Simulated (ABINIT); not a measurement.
Crystal: C.

```
C
1.0
     3.44462    0.00000    0.00000
     0.00000    3.44462    0.00000
     0.00000    0.00000    4.43702
C
4
Direct
  0.19909 0.50000 0.00000
  0.80091 0.50000 0.00000
  0.50000 0.19909 0.00000
  0.50000 0.80091 0.00000
```

The cell was built by a generator and needn't be a form met in nature.

```yaml
Program: ABINIT 10.8.3 (patched build)
Task: relaxation of cell and atoms
Functional: PBE
Dispersion: D3
Potentials_or_basis: unnamed-code PAW PBE default generated set, frozen core
Cutoff: 419 eV
k_mesh: 6 × 6 × 4
Occupations: fermi-dirac, width 0.05 eV
Spin: no spin polarisation
```

At the start: pressure 0.0 GPa; volume 13.16 Å³/atom.

Problem. Where does the relaxation end?

Solution. Over 14 steps the energy falls by 23.3 meV/atom and the volume is 10.11 Å³/atom (-23.2 %); space group P4/mmm (No. 123, to 0.05 Å).

The path:
```csv
step,energy change (eV),largest force (eV/Å),pressure (GPa),volume (Å³)
1,0.0000,0.1080,0.03,52.65
2,-0.0008,0.0199,-0.30,52.65
3,-0.0016,0.0639,-0.62,52.58
4,-0.0052,0.1655,-1.48,52.07
5,-0.0174,0.6212,-5.00,48.53
6,-0.0282,0.5430,-4.61,47.76
7,-0.0878,0.0623,0.16,41.96
8,0.4966,1.1231,8.81,31.11
9,-0.0914,0.0933,-0.27,41.28
10,-0.0926,0.0314,-0.19,40.94
11,-0.0922,0.0017,0.12,39.94
12,-0.0932,0.0013,-0.02,40.54
13,-0.0933,0.0000,-0.01,40.47
14,-0.0933,0.0000,0.00,40.46
```

Final structure:
```cif
data_structure
_symmetry_space_group_name_H-M 'P 1'
_symmetry_Int_Tables_number 1
_cell_length_a 3.4477
_cell_length_b 3.4477
_cell_length_c 3.4035
_cell_angle_alpha 90.000
_cell_angle_beta 90.000
_cell_angle_gamma 90.000
_cell_volume 40.46
loop_
_atom_site_label
_atom_site_type_symbol
_atom_site_fract_x
_atom_site_fract_y
_atom_site_fract_z
_atom_site_occupancy
C1 C 0.19894 0.50000 0.00000 1
C2 C 0.80106 0.50000 0.00000 1
C3 C 0.50000 0.19894 0.00000 1
C4 C 0.50000 0.80106 0.00000 1
```

Caveat: the atomic spheres overlap; the volume moved by over 15 %.

Timing: the PBE+D3 cell relaxation behind this (4 atoms in its input) took 5.3 min of wall time on one thread of Arm Neoverse V2. Launch command: `abinit run.abi > log 2>&1`. The host was shared with other jobs.
